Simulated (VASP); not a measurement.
# Cr in VASP: relaxation of the atoms with PBE+D3(BJ)

Aim: the relaxation of the atoms of Cr with PBE+D3(BJ).

Everything below comes from runs of VASP 6.6.1. Logs are shortened: lines on timing, memory, paths and dates and some standing lists are left out, and cuts for length are marked.

**1. Starting point**

The cell holds a slab with vacuum, 16 atoms: a = 4.017 Å, b = 5.680 Å, c = 30.485 Å, α = 90.00°, β = 90.00°, γ = 90.00°.

The cell was built by a generator and needn't be a form met in nature.

**2. Relaxation of the atoms, PBE+D3(BJ)**

File INCAR:

```
ALGO = Fast ; DIPOL = 0.5 0.5 0.500
EDIFF = 1E-6 ; EDIFFG = -0.02
ENCUT = 520 ; GGA = PE
IBRION = 2 ; IDIPOL = 3
ISIF = 2 ; ISMEAR = 1
IVDW = 12 ; KPAR = 4
LASPH = T ; LCHARG = F
LDIPOL = T ; LREAL = F
LWAVE = F ; NELM = 120
NSW = 90 ; PREC = Accurate
SIGMA = 0.1
```

File KPOINTS:

```
k-points
0
Gamma
  8 6 1
```

File POSCAR:

```
Cr
1.0
    4.0165078900      0.0000000000      0.0000000000
    0.0000000000      5.6802000000      0.0000000000
    0.0000000000      0.0000000000     30.4849133200
Cr
16
Direct
    1.0000000000      0.7500000000      0.4033344400
    0.5000000000      0.5000000000      0.4033344400
    1.0000000000      0.2500000000      0.4033344400
    0.5000000000      0.0000000000      0.4033344400
    1.0000000000      0.5000000000      0.4677781500
    0.5000000000      0.2500000000      0.4677781500
    1.0000000000      0.0000000000      0.4677781500
    0.5000000000      0.7500000000      0.4677781500
    1.0000000000      0.2500000000      0.5322218500
    0.5000000000      1.0000000000      0.5322218500
    0.0000000000      0.7500000000      0.5322218500
    0.5000000000      0.5000000000      0.5322218500
    1.0000000000      0.0000000000      0.5966655600
    0.5000000000      0.7500000000      0.5966655600
    0.0000000000      0.5000000000      0.5966655600
    0.5000000000      0.2500000000      0.5966655600
```

Potentials or basis: VASP PAW PBE potentials, release 64 (Cr_pv).

Launch:

```bash
$ cat potpaw_PBE.64/Cr_pv/POTCAR > POTCAR
$ mpirun -np 4 vasp_std > vasp.out
```

OUTCAR:

```text
EDIFF = 1E-6
   EDIFFG = -0.02
   ENCUT = 520
   GGA = PE
   IBRION = 2
   ISIF = 2
   ISMEAR = 1
   IVDW = 12
   LASPH = T
   LREAL = F
   NELM = 120
   NSW = 90
   PREC = Accurate
 IVDW          = 12

 ion  position               nearest neighbor table
   1  0.000  0.750  0.403-   5 2.42   7 2.42   2 2.46   4 2.46   2 2.46   4 2.46   8 2.81   8 2.81
                             3 2.84   3 2.84
   2  0.500  0.500  0.403-   6 2.42   8 2.42   1 2.46   3 2.46   1 2.46   3 2.46   5 2.81   5 2.81
                             4 2.84   4 2.84
   3  0.000  0.250  0.403-   5 2.42   7 2.42   2 2.46   4 2.46   2 2.46   4 2.46   6 2.81   6 2.81
                             1 2.84   1 2.84
   4  0.500  0.000  0.403-   6 2.42   8 2.42   1 2.46   3 2.46   1 2.46   3 2.46   7 2.81   7 2.81
                             2 2.84   2 2.84
   5  0.000  0.500  0.468-   9 2.42  11 2.42   1 2.42   3 2.42   6 2.46   8 2.46   6 2.46   8 2.46
                            12 2.81  12 2.81   2 2.81   2 2.81   7 2.84   7 2.84
   6  0.500  0.250  0.468-  10 2.42  12 2.42   2 2.42   4 2.42   5 2.46   7 2.46   5 2.46   7 2.46
                             9 2.81   9 2.81   3 2.81   3 2.81   8 2.84   8 2.84
   7  0.000  0.000  0.468-   9 2.42  11 2.42   1 2.42   3 2.42   6 2.46   8 2.46   6 2.46   8 2.46
                            10 2.81  10 2.81   4 2.81   4 2.81   5 2.84   5 2.84
   8  0.500  0.750  0.468-  10 2.42  12 2.42   2 2.42   4 2.42   5 2.46   7 2.46   5 2.46   7 2.46
                            11 2.81  11 2.81   1 2.81   1 2.81   6 2.84   6 2.84
   9  0.000  0.250  0.532-   5 2.42   7 2.42  13 2.42  15 2.42  10 2.46  12 2.46  10 2.46  12 2.46
                             6 2.81   6 2.81  16 2.81  16 2.81  11 2.84  11 2.84
  10  0.500  0.000  0.532-   6 2.42   8 2.42  14 2.42  16 2.42   9 2.46  11 2.46   9 2.46  11 2.46
                             7 2.81   7 2.81  13 2.81  13 2.81  12 2.84  12 2.84
  11  0.000  0.750  0.532-   5 2.42   7 2.42  13 2.42  15 2.42  10 2.46  12 2.46  10 2.46  12 2.46
                             8 2.81   8 2.81  14 2.81  14 2.81   9 2.84   9 2.84
  12  0.500  0.500  0.532-   6 2.42   8 2.42  14 2.42  16 2.42   9 2.46  11 2.46   9 2.46  11 2.46
                             5 2.81   5 2.81  15 2.81  15 2.81  10 2.84  10 2.84
  13  0.000  0.000  0.597-   9 2.42  11 2.42  14 2.46  16 2.46  14 2.46  16 2.46  10 2.81  10 2.81
                            15 2.84  15 2.84
  14  0.500  0.750  0.597-  10 2.42  12 2.42  13 2.46  15 2.46  13 2.46  15 2.46  11 2.81  11 2.81
                            16 2.84  16 2.84
  15  0.000  0.500  0.597-   9 2.42  11 2.42  14 2.46  16 2.46  14 2.46  16 2.46  12 2.81  12 2.81
                            13 2.84  13 2.84
  16  0.500  0.250  0.597-  10 2.42  12 2.42  13 2.46  15 2.46  13 2.46  15 2.46   9 2.81   9 2.81
                            14 2.84  14 2.84

  LATTYP: Found a simple orthorhombic cell.
 ALAT       =     4.0165078900
 B/A-ratio  =     1.4142135794
 C/A-ratio  =     7.5899050008

  Lattice vectors:

 A1 = (   4.0165078900,   0.0000000000,   0.0000000000)
 A2 = (   0.0000000000,   5.6802000000,   0.0000000000)
 A3 = (   0.0000000000,   0.0000000000,  30.4849133200)

Analysis of symmetry for initial positions (statically):
=====================================================================
 Subroutine PRICEL returns following result:

  LATTYP: Found a base centered orthorhombic cell.
 ALAT       =     2.8401000000
 B/A-ratio  =     1.4142135453
 C/A-ratio  =    10.7337464596

  Lattice vectors:

 A1 = (  -2.0082539450,  -1.4200500000,   0.0000000000)
 A2 = (   2.0082539450,  -1.4200500000,   0.0000000000)
 A3 = (   0.0000000000,   0.0000000000,  30.4849133200)

   4 primitive cells build up your supercell.

 Routine SETGRP: Setting up the symmetry group for a
 simple orthorhombic supercell.

 Subroutine GETGRP returns: Found  8 space group operations
 (whereof  4 operations were pure point group operations)
 out of a pool of  8 trial point group operations.

The static configuration has the point symmetry C_2v.
 The point group associated with its full space group is D_2h.

Analysis of symmetry for dynamics (positions and initial velocities):
=====================================================================
 Subroutine PRICEL returns following result:

  LATTYP: Found a base centered orthorhombic cell.
 ALAT       =     2.8401000000
 B/A-ratio  =     1.4142135453
 C/A-ratio  =    10.7337464596

  Lattice vectors:

 A1 = (  -2.0082539450,  -1.4200500000,   0.0000000000)
 A2 = (   2.0082539450,  -1.4200500000,   0.0000000000)
 A3 = (   0.0000000000,   0.0000000000,  30.4849133200)

   4 primitive cells build up your supercell.

 Routine SETGRP: Setting up the symmetry group for a
[... 45 lines left out ...]
 Grid dimensions read from file:
 generate k-points for:    8    6    1

 Generating k-lattice:

  Cartesian coordinates                     Fractional coordinates (reciprocal lattice)
     0.031121562  0.000000000  0.000000000     0.125000000  0.000000000  0.000000000
     0.000000000  0.029341690  0.000000000     0.000000000  0.166666667  0.000000000
     0.000000000  0.000000000  0.032803111     0.000000000  0.000000000  1.000000000

  Length of vectors
     0.031121562  0.029341690  0.032803111

  Shift w.r.t. Gamma in fractional coordinates (k-lattice)
     0.000000000  0.000000000  0.000000000

 Subroutine IBZKPT returns following result:
 ===========================================

 Found     20 irreducible k-points:

 Following reciprocal coordinates:
            Coordinates               Weight
  0.000000  0.000000  0.000000      1.000000
  0.125000  0.000000  0.000000      2.000000
  0.250000  0.000000  0.000000      2.000000
  0.375000  0.000000  0.000000      2.000000
  0.500000  0.000000  0.000000      1.000000
  0.000000  0.166667  0.000000      2.000000
[... 12 lines left out ...]
  0.375000  0.500000  0.000000      2.000000
  0.500000  0.500000  0.000000      1.000000
   k-points           NKPTS =     20   k-points in BZ     NKDIM =     20   number of bands    NBANDS=    115
   number of dos      NEDOS =    301   number of ions     NIONS =     16
   total plane-waves  NPLWV = 302400
   dimension x,y,z NGX =    30 NGY =   42 NGZ =  240
   dimension x,y,z NGXF=    60 NGYF=   84 NGZF=  480
   ions per type =              16
   NGX,Y,Z   is equivalent  to a cutoff of  12.42, 12.29, 13.09 a.u.
   NGXF,Y,Z  is equivalent  to a cutoff of  24.83, 24.58, 26.18 a.u.
 SYSTEM =  unknown system
   PREC   = accura    normal or accurate (medium, high low for compatibility)
   ISTART =      0    job   : 0-new  1-cont  2-samecut
   ICHARG =      2    charge: 1-file 2-atom 10-const
   ISPIN  =      1    spin polarized calculation?
   LNONCOLLINEAR =      F non collinear calculations
   LSORBIT =      F    spin-orbit coupling
   LASPH  =      T    aspherical Exc in radial PAW
   ENCUT  =  520.0 eV  38.22 Ry    6.18 a.u.   7.47 10.56 56.68*2*pi/ulx,y,z
   NELM   =    120;   NELMIN=  2; NELMDL= -5     # of ELM steps
   EDIFF  = 0.1E-05   stopping-criterion for ELM
   LREAL  =      F    real-space projection
   EDIFFG = -.2E-01   stopping-criterion for IOM
   NSW    =     90    number of steps for IOM
   IBRION =      2    ionic relax: 0-MD 1-quasi-New 2-CG
   NFREE  =      1    steps in history (QN), initial steepest desc. (CG)
   ISIF   =      2    stress and relaxation
   ISYM   =      2    0-nonsym 1-usesym 2-fastsym
   POTIM  = 0.5000    time-step for ionic-motion
   TEBEG  =    0.0;   TEEND  =   0.0 temperature during run
   PSTRESS=    0.0 pullay stress
   NELECT =     192.0000    total number of electrons
   NUPDOWN=      -1.0000    fix difference up-down
   EMIN   =  10.00;   EMAX   =-10.00  energy-range for DOS
   EFERMI =   0.00;   METHOD = LEGACY
   ISMEAR =     1;   SIGMA  =   0.10  broadening in eV -4-tet -1-fermi 0-gaus
   EFERMI_NEDOS =   21; number of points for ismear=-14 and -15
   IALGO  =     68    algorithm
   IMIX   =      4    mixing-type and parameters
     AMIX     =   0.40;   BMIX     =  1.00
     AMIX_MAG =   1.60;   BMIX_MAG =  1.00
  volume/ion in A,a.u.               =      43.47       293.34
  Fermi-wavevector in a.u.,A,eV,Ry     =   1.065965  2.014381 15.460039  1.136281
  Thomas-Fermi vector in A             =   2.201534
   LORBIT       =      0    0 simple, 1 ext, 2 COOP (PROOUT), +10 PAW based schemes
   GGA     = PE    functional components
   LHFCALC =     F    Hartree Fock is set to
   AEXX    =    0.0000 exact exchange contribution
   IVDW    =    12    specifies the selected vdW correction
   LEPSILON=     F    determine dielectric tensor
   LRPA    =     F    only Hartree local field effects (RPA)
 conjugate gradient relaxation of ions
 non-spin polarized calculation
 RMM-DIIS sequential band-by-band and
 Methfessel and Paxton  Order N= 1 SIGMA  =   0.10
  energy-cutoff  :      520.00
  volume of cell :      695.50
 maximum number of plane-waves:     18787
 NGX is ok and might be reduce to    30
   NGX = 15   NGY = 21   NGZ =113

 dipolmoment           0.000000      0.000000     -0.000000 electrons x Angstroem

--------------------------------------- Ionic step        1  -------------------------------------------

 number of electron     192.0000039 magnetization

 Free energy of the ion-electron system (eV)
  ---------------------------------------------------
  ext. energy  EPLUGINS =         0.00000000
  ---------------------------------------------------
  free energy    TOTEN  =      -142.90283269 eV

  energy without entropy =     -142.90360927  energy(sigma->0) =     -142.90309155

------------------------ aborting loop because EDIFF is reached ----------------------------------------

 Edisp (eV)   -5.81019

 E8    (eV) :    -2.6915
[... 99 lines left out ...]
--------------------------------------- Ionic step        3  -------------------------------------------

 number of electron     191.9999909 magnetization

 dipolmoment           0.000000      0.000000      0.000000 electrons x Angstroem

 Free energy of the ion-electron system (eV)
  ---------------------------------------------------
  ext. energy  EPLUGINS =         0.00000000
  ---------------------------------------------------
  free energy    TOTEN  =      -142.95732903 eV

  energy without entropy =     -142.95744987  energy(sigma->0) =     -142.95736931

 E-fermi :  -0.5804     XC(G=0):  -4.3137

 val. band max:       -0.5899987814   @ k =   0.2500   0.0000   0.0000
 cond. band min:      -0.5779101781   @ k =   0.0000   0.3333   0.0000
 fundamental gap:      0.0120886033
 Fermi energy:        -0.5803840957

 k-point     1 :       0.0000    0.0000    0.0000
  band No.  band energies     occupation
      1     -44.2711      2.00000
      2     -44.2042      2.00000
      3     -44.1356      2.00000
      4     -44.0762      2.00000
      5     -44.0762      2.00000
      6     -44.0664      2.00000
[... 2209 lines left out ...]
    107       0.1983     -0.00000
    108       0.1983     -0.00000
 [bands above 108 left out]

------------------------ aborting loop because EDIFF is reached ----------------------------------------

 vacuum level on the upper side and lower side of the slab       (xc-potential included)        -0.002        -0.002

 Edisp (eV)   -5.80889

 E8    (eV) :    -2.6906

  FORCE on cell =-STRESS in cart. coord.  units (eV):
  Direction    XX          YY          ZZ          XY          YZ          ZX
  --------------------------------------------------------------------------------------
  -------------------------------------------------------------------------------------
  Total     -10.73954   -14.88862    -0.66647     0.00000     0.00000     0.00000
  in kB     -24.73997   -34.29791    -1.53530     0.00000     0.00000     0.00000
  external pressure =      -20.19 kB  Pullay stress =        0.00 kB
[... 31 lines left out ...]
  FREE ENERGIE OF THE ION-ELECTRON SYSTEM (eV)
  ---------------------------------------------------
  free  energy   TOTEN  =      -148.7662188972 eV

  energy  without entropy=     -148.7663397410  energy(sigma->0) =     -148.76625918

 reached required accuracy - stopping structural energy minimisation

 vacuum level on the upper side and lower side of the slab         4.307         4.307
```

It took 22 min on 4 MPI ranks of AMD EPYC 9R45 (Zen 5), shared host; peak memory 1.3 GiB.

Results:

| Item | Value |
| --- | --- |
| Free energy | -148.7662 eV |
| Energy gained by relaxing | 3.3 meV/atom |
| Ionic steps | 3 |
| Largest force after relaxing | 0.019 eV/Å |
| Band gap on the k mesh | none (metal or under the smearing width) |
| Dispersion energy per atom | -0.363 eV |

Forces in eV/Å, atoms in the order of the input:
```
Cr   0.000  0.000  0.019
Cr   0.000  0.000  0.019
Cr   0.000  0.000  0.019
Cr   0.000  0.000  0.019
Cr   0.000  0.000  0.010
Cr   0.000  0.000  0.010
Cr   0.000  0.000  0.010
Cr   0.000  0.000  0.010
Cr   0.000  0.000 -0.010
Cr   0.000  0.000 -0.010
Cr   0.000  0.000 -0.010
Cr   0.000  0.000 -0.010
Cr   0.000  0.000 -0.019
Cr   0.000  0.000 -0.019
Cr   0.000  0.000 -0.019
Cr   0.000  0.000 -0.019
```

Step by step:
```csv
step,energy change (eV),largest force (eV/Å),pressure (GPa)
1,0.0000,0.4908,-2.24
2,-0.0531,0.0277,-2.02
3,-0.0532,0.0188,-2.02
```

Final structure:
```
CELL_PARAMETERS angstrom
4.01651 0.00000 0.00000
0.00000 5.68020 0.00000
0.00000 0.00000 30.48491
ATOMIC_POSITIONS crystal
Cr 0.00000 0.75000 0.40368
Cr 0.50000 0.50000 0.40368
Cr 0.00000 0.25000 0.40368
Cr 0.50000 0.00000 0.40368
Cr 0.00000 0.50000 0.46703
Cr 0.50000 0.25000 0.46703
Cr 0.00000 0.00000 0.46703
Cr 0.50000 0.75000 0.46703
Cr 0.00000 0.25000 0.53297
Cr 0.50000 0.00000 0.53297
Cr 0.00000 0.75000 0.53297
Cr 0.50000 0.50000 0.53297
Cr 0.00000 0.00000 0.59632
Cr 0.50000 0.75000 0.59632
Cr 0.00000 0.50000 0.59632
Cr 0.50000 0.25000 0.59632
```

Caveat: the run has no spin polarisation.
